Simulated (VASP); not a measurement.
# H3OF in VASP: further runs

Runs on H3OF. Level: PBE+D3(BJ). Tasks: single point.

Everything below comes from runs of VASP 6.6.1. Logs are shortened: lines on timing, memory, paths and dates and some standing lists are left out, and cuts for length are marked.

### Step 1. Starting point

The cell holds a amorphous, 25 atoms: a = 6.350 Å, b = 6.350 Å, c = 6.350 Å, α = 90.00°, β = 90.00°, γ = 90.00°.

The cell was built by a generator and needn't be a form met in nature.

### Step 2. Single point, PBE+D3(BJ)

File INCAR:

```
  ALGO = Normal
  EDIFF = 1E-6
  ENCUT = 520
  GGA = PE
  ISIF = 2
  ISMEAR = -1
  IVDW = 12
  LASPH = T
  LCHARG = F
  LREAL = Auto
  LWAVE = F
  NBANDS = 58
  NELM = 80
  PREC = Accurate
  SIGMA = 0.05
```

File KPOINTS:

```
k-points
0
Gamma
  1 1 1
```

File POSCAR:

```
H3OF
1.0
    6.3496040000      0.0000000000      0.0000000000
    0.0000000000      6.3496040000      0.0000000000
    0.0000000000      0.0000000000      6.3496040000
F H O
5 15 5
Direct
    0.2970901426      0.0663421489      0.9652461807
    0.5684142339     -0.0539136560      0.7181046457
    0.8503567250      0.2129804900      1.0668682653
    0.9453877804      0.3055943038      0.7087918762
    0.5328862295      0.3301588735      0.2763849434
    0.4048770531      0.0286232320      0.8621136028
    0.5250604507     -0.0805207282      0.5612506986
    0.8880313946      0.2498577617      0.9194743428
    0.9548721037      0.1668810371      0.6031018561
    0.6515801470      0.3141499465      0.1830061150
    0.0837274057      0.5607882397      0.6919578821
    0.1845885295      0.7277630060      0.8402747969
    0.0467131915      0.6339872262      0.1585385855
    0.2500203425      0.4881938410      0.1992244384
    0.6883726774      0.7664530139      1.1794249193
    0.7531239184      0.7557583583      0.9443550575
    1.0000765738      1.0142368182      0.3462920354
    1.0360820173      0.8809292782      0.5659832689
    0.4532173977      1.0283802151      0.2820760050
    0.3591330277      0.7974796351      0.3071129521
    0.1453359524      0.7027981584      0.6933660492
    0.2019427173      0.6325521308      0.1773947164
    0.7902457465      0.7014268423      1.0829499769
    0.9595526233      1.0020243602      0.4935311139
    0.4775365184      0.8924549672      0.3517704756
```

Potentials or basis: VASP PAW PBE potentials, release 64 (F, H, O).

On the command line:

```sh
> cat potpaw_PBE.64/F/POTCAR potpaw_PBE.64/H/POTCAR potpaw_PBE.64/O/POTCAR > POTCAR
> mpirun -np 1 vasp_gam > vasp.out
```

OUTCAR:

```text
EDIFF = 1E-6
   ENCUT = 520
   GGA = PE
   ISIF = 2
   ISMEAR = -1
   IVDW = 12
   LASPH = T
   LREAL = Auto
   NELM = 80
   PREC = Accurate
 IVDW          = 12

 ion  position               nearest neighbor table
   1  0.297  0.066  0.965-   6 0.98
   2  0.568  0.946  0.718-   7 1.05
   3  0.850  0.213  0.067-   8 0.99
   4  0.945  0.306  0.709-   9 1.11
   5  0.533  0.330  0.276-  10 0.96
   6  0.405  0.029  0.862-   1 0.98
   7  0.525  0.919  0.561-   2 1.05  25 1.37
   8  0.888  0.250  0.919-   3 0.99
   9  0.955  0.167  0.603-   4 1.11  24 1.26
  10  0.652  0.314  0.183-   5 0.96
  11  0.084  0.561  0.692-  21 0.98
  12  0.185  0.728  0.840-  21 0.98
  13  0.047  0.634  0.159-  22 0.99
  14  0.250  0.488  0.199-  22 0.98
  15  0.688  0.766  0.179-  23 0.98
  16  0.753  0.756  0.944-  23 0.97
  17  0.000  0.014  0.346-  24 0.97
  18  0.036  0.881  0.566-  24 1.02
  19  0.453  0.028  0.282-  25 0.98
  20  0.359  0.797  0.307-  25 1.00
  21  0.145  0.703  0.693-  12 0.98  11 0.98
  22  0.202  0.633  0.177-  14 0.98  13 0.99
  23  0.790  0.701  0.083-  16 0.97  15 0.98
  24  0.960  0.002  0.494-  17 0.97  18 1.02   9 1.26
  25  0.478  0.892  0.352-  19 0.98  20 1.00   7 1.37

  LATTYP: Found a simple cubic cell.
 ALAT       =     6.3496040000

  Lattice vectors:

 A1 = (   6.3496040000,   0.0000000000,   0.0000000000)
 A2 = (   0.0000000000,   6.3496040000,   0.0000000000)
 A3 = (   0.0000000000,   0.0000000000,   6.3496040000)

Analysis of symmetry for initial positions (statically):
=====================================================================
 Subroutine PRICEL returns:
 Original cell was already a primitive cell.

 Routine SETGRP: Setting up the symmetry group for a
 simple cubic supercell.

 Subroutine GETGRP returns: Found  1 space group operations
 (whereof  1 operations were pure point group operations)
 out of a pool of 48 trial point group operations.

The static configuration has the point symmetry C_1 .

Analysis of symmetry for dynamics (positions and initial velocities):
=====================================================================
 Subroutine PRICEL returns:
 Original cell was already a primitive cell.

 Routine SETGRP: Setting up the symmetry group for a
 simple cubic supercell.

[... 128 lines left out ...]
   EDIFFG = 0.1E-04   stopping-criterion for IOM
   NSW    =      0    number of steps for IOM
   IBRION =     -1    ionic relax: 0-MD 1-quasi-New 2-CG
   NFREE  =      0    steps in history (QN), initial steepest desc. (CG)
   ISIF   =      2    stress and relaxation
   ISYM   =      2    0-nonsym 1-usesym 2-fastsym
   POTIM  = 0.5000    time-step for ionic-motion
   TEBEG  =    0.0;   TEEND  =   0.0 temperature during run
   PSTRESS=    0.0 pullay stress
   NELECT =      80.0000    total number of electrons
   NUPDOWN=      -1.0000    fix difference up-down
   EMIN   =  10.00;   EMAX   =-10.00  energy-range for DOS
   EFERMI =   0.00;   METHOD = LEGACY
   ISMEAR =    -1;   SIGMA  =   0.05  broadening in eV -4-tet -1-fermi 0-gaus
   EFERMI_NEDOS =   21; number of points for ismear=-14 and -15
   IALGO  =     38    algorithm
   IMIX   =      4    mixing-type and parameters
     AMIX     =   0.40;   BMIX     =  1.00
     AMIX_MAG =   1.60;   BMIX_MAG =  1.00
  volume/ion in A,a.u.               =      10.24        69.10
  Fermi-wavevector in a.u.,A,eV,Ry     =   1.110942  2.099377 16.792214  1.234193
  Thomas-Fermi vector in A             =   2.247500
   LORBIT       =      0    0 simple, 1 ext, 2 COOP (PROOUT), +10 PAW based schemes
   GGA     = PE    functional components
   LHFCALC =     F    Hartree Fock is set to
   AEXX    =    0.0000 exact exchange contribution
   IVDW    =    12    specifies the selected vdW correction
   LEPSILON=     F    determine dielectric tensor
   LRPA    =     F    only Hartree local field effects (RPA)
 non-spin polarized calculation
  energy-cutoff  :      520.00
  volume of cell :      256.00
 maximum number of plane-waves:      3466
 NGX is ok and might be reduce to    48
   NGX = 23   NGY = 23   NGZ = 23

 number of electron      80.0000030 magnetization

 Free energy of the ion-electron system (eV)
  ---------------------------------------------------
  ext. energy  EPLUGINS =         0.00000000
  ---------------------------------------------------
  free energy    TOTEN  =      -115.31874920 eV

  energy without entropy =     -115.31874920  energy(sigma->0) =     -115.31874920

 E-fermi :  -2.7526     XC(G=0):  -6.9881

 val. band max:       -3.9671050077   @ k =   0.0000   0.0000   0.0000
 cond. band min:       1.3886164350   @ k =   0.0000   0.0000   0.0000
 fundamental gap:      5.3557214427
 Fermi energy:        -2.7526124331

 k-point     1 :       0.0000    0.0000    0.0000
  band No.  band energies     occupation
      1     -26.5529      2.00000
      2     -26.1184      2.00000
      3     -26.0912      2.00000
      4     -25.5440      2.00000
      5     -25.4455      2.00000
      6     -22.9543      2.00000
[... 44 lines left out ...]
     51       7.4023      0.00000
     52       7.7907      0.00000
 [bands above 52 left out]

------------------------ aborting loop because EDIFF is reached ----------------------------------------

 Edisp (eV)   -0.81847

 E8    (eV) :    -0.1677

  FORCE on cell =-STRESS in cart. coord.  units (eV):
  Direction    XX          YY          ZZ          XY          YZ          ZX
  --------------------------------------------------------------------------------------
  -------------------------------------------------------------------------------------
  Total       0.04028    -0.34509    -0.95836     0.38237    -0.04728    -0.99629
  in kB       0.25207    -2.15976    -5.99787     2.39307    -0.29591    -6.23529
  external pressure =       -2.64 kB  Pullay stress =        0.00 kB

 VOLUME and BASIS-vectors are now :
 -----------------------------------------------------------------------------
  energy-cutoff  :      520.00
  volume of cell :      256.00
      direct lattice vectors                 reciprocal lattice vectors
     6.349604000  0.000000000  0.000000000     0.157490136  0.000000000  0.000000000
     0.000000000  6.349604000  0.000000000     0.000000000  0.157490136  0.000000000
     0.000000000  0.000000000  6.349604000     0.000000000  0.000000000  0.157490136

 POSITION                                       TOTAL-FORCE (eV/Angst)
 -----------------------------------------------------------------------------------
      1.88640      0.42125      6.12893        -0.091734      0.057908      0.079592
      3.60921      6.00727      4.55968         0.036732     -0.036410      0.114111
      5.39943      1.35234      0.42459        -0.083089     -0.026206      0.273727
      6.00284      1.94040      4.50055        -0.009721      0.207667      0.174075
      3.38362      2.09638      1.75493        -0.209058     -0.018190      0.098332
      2.57081      0.18175      5.47408         0.101862     -0.063172     -0.103757
[... 17 lines left out ...]
      6.09278      0.01285      3.13373        -0.043000      0.288117      0.017249
      3.03217      5.66674      2.23360         0.000898      0.100512      0.107276
 -----------------------------------------------------------------------------------
    total drift:                                0.005887     -0.001244     -0.001049

  FREE ENERGIE OF THE ION-ELECTRON SYSTEM (eV)
  ---------------------------------------------------
  free  energy   TOTEN  =      -116.1372203113 eV

  energy  without entropy=     -116.1372203112  energy(sigma->0) =     -116.13722031
```

stdout:

```text
POSCAR found type information on POSCAR F H O
 POSCAR found :  3 types and      25 ions
 scaLAPACK will be used
 LDA part: xc-table for (Slater+PW92), standard interpolation
 POSCAR, INCAR and KPOINTS ok, starting setup
 FFT: planning ... GRIDC
 FFT: planning ... GRID_SOFT
 FFT: planning ... GRID
 WAVECAR not read
 entering main loop
```

It took 27 s on 1 thread of Intel Xeon Platinum 8488C (Sapphire Rapids), shared host; peak memory 0.3 GiB.

Results:

* Free energy: -116.1372 eV
* Pressure: -0.3 GPa
* Largest force: 0.393 eV/Å
* Band gap on the k mesh: 5.36 eV, direct
* Dispersion energy per atom: -0.033 eV

Forces in eV/Å, atoms in the order of the input:
```
F   -0.092  0.058  0.080
F    0.037 -0.036  0.114
F   -0.083 -0.026  0.274
F   -0.010  0.208  0.174
F   -0.209 -0.018  0.098
H    0.102 -0.063 -0.104
H   -0.066 -0.051 -0.218
H    0.085  0.081 -0.257
H    0.022 -0.314 -0.235
H    0.236 -0.048 -0.162
H   -0.037  0.016 -0.084
H    0.010  0.060 -0.072
H    0.012  0.037  0.012
H   -0.008  0.104 -0.059
H   -0.016  0.024  0.111
H    0.028  0.030 -0.044
H   -0.016  0.075 -0.033
H    0.062 -0.115  0.115
H    0.087  0.025  0.052
H   -0.077 -0.167 -0.068
O   -0.039 -0.116  0.202
O    0.041 -0.153  0.005
O   -0.026  0.001 -0.025
O   -0.043  0.288  0.017
O    0.001  0.101  0.107
```

### Step 3. Single point, PBE+D3(BJ)

File INCAR:

```
SYSTEM = H3OF
PREC = Accurate ; ENCUT = 520
EDIFF = 1E-6 ; ISMEAR = -1
SIGMA = 0.002 ; LREAL = Auto
LASPH = .True. ; NELM = 80
ALGO = Normal ; ISIF = 2
LWAVE = .False. ; LCHARG = .False.
GGA = PE ; IVDW = 12
NBANDS = 58
```

File KPOINTS:

```
regular mesh
0
Gamma
  1 1 1
  0 0 0
```

File POSCAR:

```
H3OF
1.0
    6.3496040000      0.0000000000      0.0000000000
    0.0000000000      6.3496040000      0.0000000000
    0.0000000000      0.0000000000      6.3496040000
F H O
5 15 5
Direct
    0.2865690522      0.0570586764      0.9315226587
    0.5280329293     -0.0853911520      0.6418038038
    0.8967488366      0.2118242334      1.1782624554
    0.8933942967      0.2808679092      0.8107277241
    0.5211821084      0.3525259213      0.2569924046
    0.3605579183      0.0002362352      0.8008845906
    0.4716042134     -0.1278819908      0.4961096787
    0.9023554855      0.2214311318      0.9965345870
    0.9138522654      0.1368589285      0.6629704782
    0.6601671537      0.2874194989      0.2368651651
    0.0279544992      0.5060315572      0.6965001282
    0.1594902611      0.6824835061      0.8051840713
   -0.0104258470      0.5858318094      0.1557262469
    0.1713492684      0.4487681437      0.1055813874
    0.6662147750      0.7716701703      1.1507016816
    0.6706559968      0.7051935837      0.9352394260
    0.8812833052      1.0652475335      0.4011116284
    0.9825022159      0.8667312166      0.5836741945
    0.3903708011      1.0069604341      0.2405661833
    0.2999399648      0.7726151111      0.2100445949
    0.0766976964      0.6486861228      0.6804361343
    0.1413316484      0.5805716388      0.1698846101
    0.7686463597      0.7587559791      1.0423484677
    0.9288295774      1.0182524768      0.5396557014
    0.4103248014      0.8552029386      0.2937033554
```

Potentials or basis: VASP PAW PBE potentials, release 64 (F, H, O).

On the command line:

```sh
> cat potpaw_PBE.64/F/POTCAR potpaw_PBE.64/H/POTCAR potpaw_PBE.64/O/POTCAR > POTCAR
> mpirun -np 1 vasp_gam > vasp.out
```

Wall time 22 s (1 thread of Intel Xeon Platinum 8488C (Sapphire Rapids), shared host); peak memory 0.3 GiB.

Results (log left out):

* Free energy: -115.0488 eV
* Pressure: -0.9 GPa
* Largest force: 2.664 eV/Å
* Band gap on the k mesh: 5.03 eV, direct
* Dispersion energy per atom: -0.033 eV

Forces in eV/Å, atoms in the order of the input:
```
F    0.521 -0.633 -1.550
F   -0.375 -0.019  0.828
F   -0.395 -0.087 -0.892
F    0.091 -0.295  0.579
F    0.727 -0.595  0.032
H   -0.125  0.645  1.223
H   -0.407 -0.119 -0.321
H   -0.242  0.278  0.326
H   -0.047 -0.615 -0.184
H   -0.452  0.537 -0.208
H   -0.485 -0.617  0.254
H   -0.286 -0.129  0.048
H   -0.780  0.769 -0.171
H    0.828 -1.114 -0.195
H   -0.962  0.480  1.639
H    0.741  0.065 -0.363
H    0.409 -0.367 -0.612
H   -0.573  0.660 -0.502
H    0.335 -1.787  0.524
H    0.277 -0.343  1.019
O    0.559  1.568 -0.400
O    0.231  0.512  0.054
O    0.143 -0.609 -1.250
O    0.766 -0.419  1.482
O   -0.496  2.236 -1.360
```

Stress tensor (GPa, compression positive):
```
 0.37  0.90 -0.34
 0.90 -1.95  0.97
-0.34  0.97 -1.02
```

Levels at points of the mesh, in eV from the valence-band top:
```tsv
k point	band 38	band 39	band 40	band 41	band 42	band 43
(0.00, 0.00, 0.00)	-0.56	-0.24	0.00	5.03	8.19	8.52
```

As with any semilocal functional, this PBE gap is likely too small.

### Step 4. Single point, PBE+D3(BJ)

File INCAR:

```
SYSTEM = H3OF
PREC = Accurate
ENCUT = 520
EDIFF = 1E-6
ISMEAR = -1
SIGMA = 0.002
LREAL = Auto
LASPH = .True.
NELM = 80
ALGO = Fast
ISIF = 2
LWAVE = .False.
LCHARG = .False.
GGA = PE
IVDW = 12
NBANDS = 58
```

File KPOINTS:

```
Automatic mesh
0
Gamma
  1 1 1
  0 0 0
```

File POSCAR:

```
H3OF
1.0
    6.3496040000      0.0000000000      0.0000000000
    0.0000000000      6.3496040000      0.0000000000
    0.0000000000      0.0000000000      6.3496040000
F H O
5 15 5
Direct
    0.3035149909      0.0482077307      0.9203408591
    0.5286156428     -0.1029513022      0.6589229817
    0.8581480042      0.2036819934      1.1600408466
    0.9016782779      0.3066962916      0.8205866067
    0.5204104067      0.3692513738      0.2557482325
    0.3763384299     -0.0013859132      0.7940180207
    0.4641076829     -0.1181963474      0.5046771421
    0.8708102112      0.2464878125      0.9933532863
    0.9434604111      0.1304333310      0.6706244988
    0.6441504069      0.2991997611      0.2159504750
   -0.0190248085      0.5523809044      0.7415423072
    0.1582460890      0.6992247076      0.8031209505
    0.0112762938      0.6118649289      0.1422608402
    0.1687979282      0.4311764954      0.2108162966
    0.6363546451      0.7265177482      1.1210462889
    0.7775917994      0.7717804134      0.9105607216
    0.9156161550      1.0378442498      0.3911110047
    1.0204415897      0.8737395277      0.5931236027
    0.3384935501      0.9434919091      0.1871612781
    0.3143030652      0.7078709160      0.2960027114
    0.0602714752      0.6828142353      0.6867672378
    0.1650496629      0.5672952203      0.1326066948
    0.7798281594      0.7295730568      1.0538294987
    0.9499805027      1.0186619512      0.5451836052
    0.3821655650      0.8546832212      0.3058300959
```

On the command line:

```sh
> cat potpaw_PBE.64/F/POTCAR potpaw_PBE.64/H/POTCAR potpaw_PBE.64/O/POTCAR > POTCAR
> mpirun -np 1 vasp_gam > vasp.out
```

Wall time 21 s (1 thread of Intel Xeon Platinum 8488C (Sapphire Rapids), shared host); peak memory 0.32 GiB.

It converged, with:

- Free energy: -115.2417 eV
- Pressure: -1.0 GPa
- Largest force: 2.344 eV/Å
- Band gap on the k mesh: 5.16 eV, direct
- Dispersion energy per atom: -0.033 eV

Forces on the atoms (eV/Å):
```
F   -0.602  0.146  0.272
F   -0.413 -0.165 -0.671
F   -0.163 -0.341  0.683
F    0.044 -0.326 -0.842
F   -1.435  0.737  0.610
H    0.659 -0.124  0.121
H    0.146  0.345 -0.156
H    0.403  0.161 -0.144
H   -0.470  0.232 -1.213
H    1.408 -0.697 -0.377
H    0.277  0.742 -0.846
H    0.461  0.122  0.202
H    0.788 -0.151 -0.315
H    0.110  0.694 -0.887
H    1.120  0.187 -0.913
H   -0.615  0.396 -1.025
H    0.183  0.626  1.137
H   -0.936  0.072 -0.164
H    0.031 -0.055  0.013
H   -0.093  1.232 -0.923
O   -0.115 -1.566  0.905
O   -1.089 -0.837  1.102
O   -0.644 -0.472  2.204
O    0.498  0.082  0.045
O    0.445 -1.041  1.183
```

Stress tensor (GPa, compression positive):
```
 0.28 -0.70 -0.15
-0.70 -1.00  0.70
-0.15  0.70 -2.28
```

Levels at points of the mesh, in eV from the valence-band top:
| k point | band 36 | band 37 | band 38 | band 39 | band 40 | band 41 | band 42 | band 43 | band 44 | band 45 |
| --- | --- | --- | --- | --- | --- | --- | --- | --- | --- | --- |
| (0.00, 0.00, 0.00) | -1.39 | -1.12 | -0.87 | -0.25 | 0.00 | 5.16 | 8.51 | 8.60 | 8.96 | 9.10 |

### Step 5. Single point, PBE+D3(BJ)

INCAR, as its differences from that of step 4:

```diff
@@ -3,3 +3,3 @@
 ENCUT = 520
-EDIFF = 1E-6
+EDIFF = 1E-7
 ISMEAR = -1
@@ -9,3 +9,3 @@
 NELM = 80
-ALGO = Fast
+ALGO = Normal
 ISIF = 2
```

File KPOINTS:

```
regular mesh
0
Gamma
  1 1 1
  0 0 0
```

File POSCAR:

```
H3OF
1.0
    6.3496040000      0.0000000000      0.0000000000
    0.0000000000      6.3496040000      0.0000000000
    0.0000000000      0.0000000000      6.3496040000
F H O
5 15 5
Direct
    0.3090901417      0.0433727836      0.9219315094
    0.5265997691     -0.1284489552      0.6508594867
    0.8205236106      0.1877754896      1.1603085799
    0.9043083632      0.3154054962      0.8074519293
    0.5236547035      0.3794567346      0.2643629429
    0.3793464915     -0.0134339086      0.7913564373
    0.4455868429     -0.1524976991      0.5064567806
    0.8527775905      0.2565199342      0.9520751215
    0.9380584994      0.1747983024      0.6278659268
    0.6598521735      0.2970263972      0.2204546929
   -0.0614998983      0.6032187204      0.7016658047
    0.1152985289      0.7073039516      0.8401626306
    0.0334194069      0.5508217520      0.0746030776
    0.2614651244      0.4296960881      0.1117550008
    0.6616160630      0.6247633711      1.1295822543
    0.7187692335      0.8418005280      1.0731062914
    0.9249553200      1.0557981254      0.3980720687
    1.0231819181      0.8852993037      0.5975963225
    0.3851421285      0.9885025901      0.2515432458
    0.2848996567      0.7507869782      0.2356839891
    0.0545703323      0.6993349507      0.6942165212
    0.1815388802      0.5635627041      0.1066050733
    0.7808360962      0.7033509491      1.0708541824
    0.9801083658      1.0557823763      0.5381752941
    0.3736138506      0.8579275180      0.3311072628
```

On the command line:

```sh
> cat potpaw_PBE.64/F/POTCAR potpaw_PBE.64/H/POTCAR potpaw_PBE.64/O/POTCAR > POTCAR
> mpirun -np 1 vasp_gam > vasp.out
```

Wall time 24 s (1 thread of Intel Xeon Platinum 8488C (Sapphire Rapids), shared host); peak memory 0.3 GiB.

Results (log left out):

| Item | Value |
| --- | --- |
| Free energy | -115.4436 eV |
| Pressure | -0.2 GPa |
| Largest force | 3.122 eV/Å |
| Band gap on the k mesh | 5.30 eV, direct |
| Dispersion energy per atom | -0.033 eV |

Forces on the atoms (eV/Å):
```
F    0.076 -0.146 -0.642
F    0.152  0.186  1.244
F    0.076  0.013 -0.644
F   -0.607  0.144  0.896
F    0.339 -0.115 -0.164
H    0.317  0.022  0.748
H    0.171  0.138 -0.160
H    0.415 -0.079 -0.015
H   -0.249  0.095  0.751
H   -0.468  0.007  0.142
H   -0.799 -0.458  0.165
H   -0.200 -0.067 -0.930
H   -0.629 -0.251  0.396
H   -0.469  0.536 -0.022
H    0.199 -0.485  0.086
H    0.318  0.766 -0.256
H   -0.561  0.441 -1.194
H   -0.603  0.566  0.736
H    0.004  0.072  0.080
H    0.821  0.534  1.123
O    1.252  1.379  0.014
O    1.236  0.199  0.012
O   -0.603 -0.323  0.252
O    1.395 -2.172 -0.117
O   -1.583 -1.001 -2.499
```

Stress tensor (GPa, compression positive):
```
 0.33  0.33  0.15
 0.33 -1.03  0.56
 0.15  0.56  0.06
```

Levels at points of the mesh, in eV from the valence-band top:
| k point | band 37 | band 38 | band 39 | band 40 | band 41 | band 42 | band 43 | band 44 |
| --- | --- | --- | --- | --- | --- | --- | --- | --- |
| (0.00, 0.00, 0.00) | -1.03 | -0.68 | -0.64 | 0.00 | 5.30 | 8.55 | 8.96 | 9.21 |

PBE gaps usually lie below the measured ones, often by a third to a half.
